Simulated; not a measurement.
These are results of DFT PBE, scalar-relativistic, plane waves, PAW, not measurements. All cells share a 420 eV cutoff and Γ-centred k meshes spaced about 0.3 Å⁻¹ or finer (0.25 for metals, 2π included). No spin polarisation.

Temperature and zero-point effects are left out.

Compare these two cells of Be7Te, each relaxed at this level.

A.

```yaml
crystal:
  lattice:
    - [3.84259, 0.00000, 0.00000]
    - [-1.92130, 3.32778, 0.00000]
    - [0.00000, 0.00000, 7.22151]
  atoms:
    - { symbol: Be, position: [0.33257, 0.33409, 0.25920] }
    - { symbol: Be, position: [0.33333, 0.66667, 0.51768] }
    - { symbol: Be, position: [0.00151, 0.66743, 0.25920] }
    - { symbol: Be, position: [0.66591, 0.99849, 0.25920] }
    - { symbol: Be, position: [0.99827, 0.33299, 0.00639] }
    - { symbol: Be, position: [0.66701, 0.66528, 0.00639] }
    - { symbol: Be, position: [0.33472, 0.00173, 0.00639] }
    - { symbol: Te, position: [0.00000, 0.00000, 0.66456] }
```

B.

```yaml
crystal:
  lattice:
    - [3.77483, 0.00000, 0.00000]
    - [-0.03223, 4.35505, 0.00000]
    - [-0.81207, -1.19566, 5.73852]
  atoms:
    - { symbol: Be, position: [0.43024, 0.15109, 0.03879] }
    - { symbol: Be, position: [0.38373, 0.82259, 0.67943] }
    - { symbol: Be, position: [0.31120, 0.47142, 0.36876] }
    - { symbol: Be, position: [0.31002, 0.98449, 0.36416] }
    - { symbol: Be, position: [0.48215, 0.30681, 0.70775] }
    - { symbol: Be, position: [0.80155, 0.23510, 0.39014] }
    - { symbol: Be, position: [0.81632, 0.74619, 0.42524] }
    - { symbol: Te, position: [0.04076, 0.61316, 0.94681] }
```

Problem. Which form is favoured at zero pressure, and by what margin per atom?

Solution. A is lower, by 137 meV/atom. A has space group P3 (No. 143), 11.5 Å³/atom and no gap on its mesh; B has space group P1 (No. 1), 11.8 Å³/atom and no gap. Counting Be atoms around Te (those within 1.25 times the shortest such distance or 1.15 times the sum of covalent radii; a plus sign parts nearer from farther groups), A has Te 3+3 and B has Te 7+2. Even the lower one lies +0.20 eV/atom against the reference forms of the elements (uncorrected), so neither is stable at this level. In A, Be on a site of symmetry 1 is surrounded by 10 Be at 2.21–2.26 Å; around Be on a site of symmetry 3 lie 3 Be at 2.26 Å and 3 Te at 2.46 Å; Te has 3 Be at 2.46 Å and 3 Be at 2.78 Å; 1 more site not described. In B, around Be on its first site lie 5 Be at 2.23–2.30 Å and 2 Te at 2.60–2.68 Å; Be on its second site has 3 Be at 2.11–2.13 Å, 4 Be at 2.30–2.42 Å and 1 Te at 2.48 Å; Te has 7 Be at 2.48–2.75 Å and 2 Be at 3.00–3.01 Å; 5 more sites not described. Both come from trial cells of a structure search, whose lowest cell (P-3, 11.6 Å³/atom) lies 134 meV/atom below the lower of the two.

These runs have no spin–orbit coupling, which can matter for Te. Cells relaxed within their symmetry can be saddle points. Some structure types and database cells were kept out of the candidates from the start, so a known form may be missing.

A is best read as a double layer of close-packed beryllium, capped by a buckled Be–Te sheet. Its Be–Be contacts resemble those of the metal, and the three short Be–Te contacts at 2.46 Å are close to those of tetrahedral BeTe, while the three at 2.78 Å are at most weak links to the next slab. This separation probably explains its advantage over B, where tellurium interrupts the beryllium network and neither bonding pattern develops fully. The absence of a gap fits the composition: tellurium can take up only two of the many beryllium valence electrons, leaving the rest in delocalised Be–Be bonds.

B is also the bulkier form, so moderate compression should not reverse the order. The preference for A is only relative, however: even the lowest cell of the search would remain above the elements. Since BeTe is a well-known, strongly bound compound, separation into BeTe and beryllium metal should be more favourable still, in keeping with the partial segregation already visible in A.

Run times: 3 of the runs behind this (PBE cell relaxation; inputs of 8 to 16 atoms) took 74 s to 4.2 min of wall time each, on one thread of Intel Xeon at 2.7 GHz. Launch command: `dft run input.yaml --threads 1 --pin off --max-ram 2560MiB --backend cpu --events-out ev --progress --plain --runs-dir out`. The hosts were shared, and the program was a development build.
